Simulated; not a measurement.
Level of theory: DFT PBE, scalar-relativistic, plane waves, PAW. All cells share a 420 eV cutoff and Γ-centred k meshes spaced about 0.3 Å⁻¹ or finer (0.25 for metals, 2π included). No spin polarisation.

Temperature and zero-point effects are left out.

Two relaxed structures of WCl₂:

A.

```cif
data_structure
_symmetry_space_group_name_H-M 'P-3m1'
_symmetry_Int_Tables_number 164
_cell_length_a 3.1086
_cell_length_b 3.1086
_cell_length_c 7.7371
_cell_angle_alpha 90.000
_cell_angle_beta 90.000
_cell_angle_gamma 120.000
_cell_volume 64.75
loop_
_atom_site_label
_atom_site_type_symbol
_atom_site_symmetry_multiplicity
_atom_site_Wyckoff_symbol
_atom_site_fract_x
_atom_site_fract_y
_atom_site_fract_z
_atom_site_occupancy
W1 W 1 a 0.00000 0.00000 0.00000 1
Cl1 Cl 2 d 0.33333 0.66667 0.22610 1
```

B.

```cif
data_structure
_symmetry_space_group_name_H-M 'Immm'
_symmetry_Int_Tables_number 71
_cell_length_a 2.9411
_cell_length_b 3.0270
_cell_length_c 15.7317
_cell_angle_alpha 90.000
_cell_angle_beta 90.000
_cell_angle_gamma 90.000
_cell_volume 140.06
loop_
_atom_site_label
_atom_site_type_symbol
_atom_site_symmetry_multiplicity
_atom_site_Wyckoff_symbol
_atom_site_fract_x
_atom_site_fract_y
_atom_site_fract_z
_atom_site_occupancy
W1 W 2 a 0.00000 0.00000 0.00000 1
Cl1 Cl 4 j 0.50000 0.00000 0.61914 1
```

Question: Which is lower in energy, and by how much?

Answer: B is lower, by 8 meV/atom. A has space group P-3m1 (No. 164), 21.6 Å³/atom and no gap on its mesh; B has space group Immm (No. 71), 23.3 Å³/atom and no gap. Counting Cl atoms around W (those within 1.25 times the shortest such distance or 1.15 times the sum of covalent radii), A has W 6 and B has W 4. In A, W has 6 Cl at 2.51 Å and 6 W at 3.11 Å; Cl is surrounded by 3 W at 2.51 Å and 6 Cl at 3.11 Å. In B, W has 4 Cl at 2.41 Å and 4 W at 2.94–3.03 Å; Cl has 2 W at 2.41 Å and 4 Cl at 2.94–3.03 Å. Both come from trial cells of a structure search, whose lowest cell (P-1, 24.0 Å³/atom) lies 138 meV/atom below the lower of the two.

The k mesh leaves some 4 meV/atom of noise in the energy of each metallic cell. No dispersion correction is applied, so the spacing and binding between layers, chains or molecules are poorly described (P-3m1, Immm), and this can change margins and order among such cells. Spin–orbit coupling, which can matter for W, is left out. Cells relaxed within their symmetry can be saddle points. Some structure types and database cells were kept out of the candidates from the start, so a known form may be missing.

The 8 meV/atom preference for B is too small to establish an order, so the two structures are best treated as nearly degenerate. B gives up two W–Cl contacts per metal, but its remaining ones are shorter (2.41 against 2.51 Å) and its W atoms sit closer together. This suggests that stronger individual W–Cl bonds and somewhat better d–d overlap offset the lower coordination.

Neither structure suits W(II) well. Its d⁴ configuration favours localised metal–metal bonding, and the known dichloride is built from chloride-capped W₆ octahedra with a gap. Here each primitive cell holds a single W atom, so translation forces a uniform metal net. Clusters cannot form, W–W contacts stay long for this chemistry, and the partly filled d bands leave both cells metallic. The P-1 cell, 138 meV/atom below B, probably gains much of its stability from W–W bonding of this kind, though its bond lengths would be needed to confirm that.

Cost: 3 of the runs behind this (PBE cell relaxation; inputs of 3 to 12 atoms) took 35 s to 15 min of wall time each, on 1 to 4 threads of AMD EPYC (Zen 3). Launch command of the longest: `dft run input.yaml --threads 1 --pin off --max-ram 2560MiB --backend cpu --events-out ev --progress --plain --runs-dir out`. The hosts were shared, so the times are rough. The program was a development build.
